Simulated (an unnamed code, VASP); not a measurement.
## Al in VASP and in the unnamed code

The input INCAR:

```
SYSTEM = Al
ALGO = Normal ; EDIFF = 1E-6
EDIFFG = -0.005 ; ENCUT = 600
GGA = PE ; IBRION = 2
ISIF = 3 ; ISMEAR = -1
LASPH = .TRUE. ; LCHARG = .FALSE.
LREAL = .FALSE. ; LWAVE = .FALSE.
NELM = 60 ; NSW = 100
PREC = Accurate ; SIGMA = 0.05
```

File KPOINTS:

```
k-points
0
G
  19 19 19
  0 0 0
```

POSCAR

```
Al
1.0
   -1.5272440488      1.5272440488      1.5272440488
    1.5272440488     -1.5272440488      1.5272440488
    1.5272440488      1.5272440488     -1.5272440488
Al
1
Direct
    0.0000000000      0.0000000000      0.0000000000
```

Input for the unnamed code:

```yaml
crystal:
  lattice:
    - [-1.5272440488, 1.5272440488, 1.5272440488]
    - [1.5272440488, -1.5272440488, 1.5272440488]
    - [1.5272440488, 1.5272440488, -1.5272440488]
  atoms:
    - { symbol: Al, position: [0.0, 0.0, 0.0] }
kpoints:
  mp_grid: { grid: [19, 19, 19] }
scf:
  occupations: { method: fermi_dirac, width: 0.05 }
hamiltonian:
  xc: pbe
  pseudopotentials: { kind: paw }
output:
  forces: true
  stress: true
relax:
  f_tol: 0.005
  max_steps: 80
  cell: {}
```

Alike in both runs: task relaxation of cell and atoms; functional PBE; k mesh 19 × 19 × 19; occupations fermi-dirac, width 0.05 eV; no spin polarisation.

|  | VASP | unnamed code |
| --- | --- | --- |
| version | VASP 6.6.1 | unnamed code |
| potentials or method | VASP PAW PBE potentials, release 64 (Al) | PAW with the unnamed code's default frozen-core files, scalar-relativistic |
| plane-wave cutoff (eV) | 600 | 420 |
| valence electrons in the cell | 3 | 3 |

The unnamed code gave:

```
relaxed volume (Å³/atom)                                     : 16.94
relaxed cell length with the largest relative difference (Å) : 2.802
energy change over the relaxation (meV/atom)                 : -125
```

Problem. Which values does VASP return?

Solution. Relaxed volume (Å³/atom): 16.93; relaxed cell length with the largest relative difference (Å): 2.802; energy change over the relaxation (meV/atom): -125.

Caveats: the volume moved by over 15 % (VASP).
